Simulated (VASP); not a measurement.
# A VASP 6.6.1 single-point calculation on CdTe

INCAR

```
SIGMA = 0.02
ENCUT = 520
NBANDS = 16
PREC = Accurate
GGA = PE
NSW = 0
EDIFF = 1E-8
LCHARG = .FALSE.
ISMEAR = -1
LASPH = .TRUE.
LWAVE = .FALSE.
IBRION = -1
ISIF = 2
LREAL = .FALSE.
NELM = 90
```

KPOINTS

```
KPOINTS created by Atomic Simulation Environment
0
Gamma
6 6 6
0 0 0
```

POSCAR

```
Cd Te
 1.0000000000000000
    -0.1183603717000000    3.2599933980000002    3.2599933980000002
     3.2599933980000002   -0.1183603717000000    3.2599933980000002
     3.2599933980000002    3.2599933980000002   -0.1183603717000000
 Cd  Te
   1   1
Cartesian
 -0.0219872965531775 -0.0219872965531775 -0.0219872965531775
  1.6223939026281780  1.6223939026281777  1.6223939026281782
```

The recommended PBE PAW datasets give the neutral cell 18 valence electrons.

Command

```
mpirun -np 1 vasp_std
```

OSZICAR

```
N       E                     dE             d eps       ncg     rms          rms(c)
DAV:   1     0.997766376994E+02    0.99777E+02   -0.81253E+03  1024   0.961E+02
DAV:   2    -0.132623286198E+01   -0.10110E+03   -0.96104E+02  1288   0.234E+02
DAV:   3    -0.499797438419E+01   -0.36717E+01   -0.36677E+01  1232   0.461E+01
DAV:   4    -0.503208784830E+01   -0.34113E-01   -0.34113E-01  1592   0.397E+00
DAV:   5    -0.503217044599E+01   -0.82598E-04   -0.82598E-04  1280   0.182E-01    0.485E+00
DAV:   6    -0.480534015446E+01    0.22683E+00   -0.38421E-01  1216   0.695E+00    0.408E+00
DAV:   7    -0.478977801121E+01    0.15562E-01   -0.10306E-01  1248   0.203E+00    0.161E+00
DAV:   8    -0.479074698166E+01   -0.96897E-03   -0.98792E-03  1128   0.110E+00    0.439E-01
DAV:   9    -0.479110752541E+01   -0.36054E-03   -0.10189E-03  1216   0.314E-01    0.919E-02
DAV:  10    -0.479116148917E+01   -0.53964E-04   -0.11005E-04  1312   0.103E-01    0.544E-02
DAV:  11    -0.479120531326E+01   -0.43824E-04   -0.82909E-05  1160   0.531E-02    0.362E-02
DAV:  12    -0.479120439087E+01    0.92239E-06   -0.31246E-06  1328   0.126E-02    0.205E-02
DAV:  13    -0.479120428293E+01    0.10794E-06   -0.89276E-07  1232   0.430E-03    0.101E-02
DAV:  14    -0.479120440773E+01   -0.12480E-06   -0.47153E-07  1264   0.371E-03    0.521E-03
DAV:  15    -0.479120446498E+01   -0.57248E-07   -0.39014E-08  1320   0.159E-03    0.245E-03
DAV:  16    -0.479120457660E+01   -0.11162E-06   -0.16350E-08  1208   0.696E-04    0.263E-04
DAV:  17    -0.479120457157E+01    0.50268E-08   -0.63044E-10   680   0.132E-04
   1 F= -.47912046E+01 E0= -.47912045E+01  d E =-.459524E-07
```

Standard output (part)

```
POSCAR found type information on POSCAR CdTe
 POSCAR found :  2 types and       2 ions
 LDA part: xc-table for (Slater+PW92), standard interpolation
 POSCAR, INCAR and KPOINTS ok, starting setup
 WAVECAR not read
 entering main loop
```

From OUTCAR

```
k-points           NKPTS =     32   k-points in BZ     NKDIM =     32   number of bands    NBANDS=     16

   NELECT =      18.0000    total number of electrons

   dimension x,y,z NGX =    36 NGY =   36 NGZ =   36
   dimension x,y,z NGXF=    72 NGYF=   72 NGZF=   72

  energy-cutoff  :      520.00
  volume of cell :       73.06
      direct lattice vectors                 reciprocal lattice vectors
    -0.118360372  3.259993398  3.259993398    -0.145264670  0.150737486  0.150737486
     3.259993398 -0.118360372  3.259993398     0.150737486 -0.145264670  0.150737486
     3.259993398  3.259993398 -0.118360372     0.150737486  0.150737486 -0.145264670

 k-points in reciprocal lattice and weights: KPOINTS created by Atomic Simulation Env
   0.00000000  0.00000000  0.00000000       0.005
   0.16666667  0.00000000  0.00000000       0.028
   0.33333333  0.00000000  0.00000000       0.028
   0.50000000  0.00000000  0.00000000       0.014
   0.16666667  0.16666667  0.00000000       0.028
   0.33333333  0.16666667 -0.00000000       0.056
   0.50000000  0.16666667  0.00000000       0.056
  -0.33333333  0.16666667  0.00000000       0.056
   ...

 E-fermi :   2.0676

 k-point     1 :       0.0000    0.0000    0.0000
  band No.  band energies     occupation
      1      -9.0538      2.00000
      2      -6.3383      2.00000
      3      -6.3383      2.00000
      4      -6.3349      2.00000
      5      -6.1284      2.00000
      6      -6.1284      2.00000
      7       1.6589      2.00000
      8       1.6589      2.00000
      9       1.8371      1.99998
     10       2.2981      0.00002
     11       6.2371      0.00000
     12       6.2371      0.00000
     13       6.7228      0.00000
     14       9.1218      0.00000
     15      10.9666      0.00000
     16      10.9666      0.00000

 k-point     2 :       0.1667    0.0000    0.0000
  band No.  band energies     occupation
      1      -8.9718      2.00000
      2      -6.3230      2.00000
      3      -6.3226      2.00000
      4      -6.2631      2.00000
      5      -6.1302      2.00000
      6      -6.1279      2.00000
      7       0.0240      2.00000
      8       1.4753      2.00000
      9       1.6651      2.00000
     10       3.4249      0.00000
     11       6.3686      0.00000
     12       6.5710      0.00000
     13       6.9410      0.00000
     14      10.0409      0.00000
     15      10.0813      0.00000
     16      10.3912      0.00000

 k-point     3 :       0.3333    0.0000    0.0000
  band No.  band energies     occupation
      1      -8.8077      2.00000
      2      -6.2992      2.00000
      3      -6.2958      2.00000
      4      -6.1298      2.00000
      5      -6.1233      2.00000
      6      -6.0336      2.00000
      7      -1.6172      2.00000
      8       1.1623      2.00000
      9       1.3427      2.00000
     10       3.6502      0.00000
     11       6.9550      0.00000
     12       7.0557      0.00000
     13       7.7700      0.00000
     14       9.8649      0.00000
     15      10.2547      0.00000
     16      10.8659      0.00000

 ...

  Total       -0.0864828     -0.0864828     -0.0864828      0.2888924      0.2888924      0.2888924
  in kB       -1.8964425     -1.8964425     -1.8964425      6.3349919      6.3349919      6.3349919
  external PRESSURE =      -1.8964425 kB  Pullay stress =       0.0000000 kB

 POSITION                                       TOTAL-FORCE (eV/Angst)
 -----------------------------------------------------------------------------------
      6.37964      6.37964      6.37964        -0.002219     -0.002219     -0.002219
      1.62239      1.62239      1.62239         0.002219      0.002219      0.002219
 -----------------------------------------------------------------------------------
    total drift:                               -0.000041     -0.000041     -0.000041

  FREE ENERGIE OF THE ION-ELECTRON SYSTEM (eV)
  ---------------------------------------------------
  free  energy   TOTEN  =        -4.7912045716 eV

  energy  without entropy=       -4.7912045256  energy(sigma->0) =       -4.79120455
```

It converged. Results: gap between bands v and c on the k mesh 0.46 eV; least direct gap on the k mesh 0.46 eV; pressure -0.2 GPa. Band v is the last that the valence electrons fill when counted band by band, and c is the next.

On sound settings PBE gives a gap of 0.46 eV on its mesh and a pressure of -0.2 GPa for the intended cell.

The run took about 51 s on one core of a shared host (Intel Xeon Platinum 8488C) and held 0.21 GiB at most.
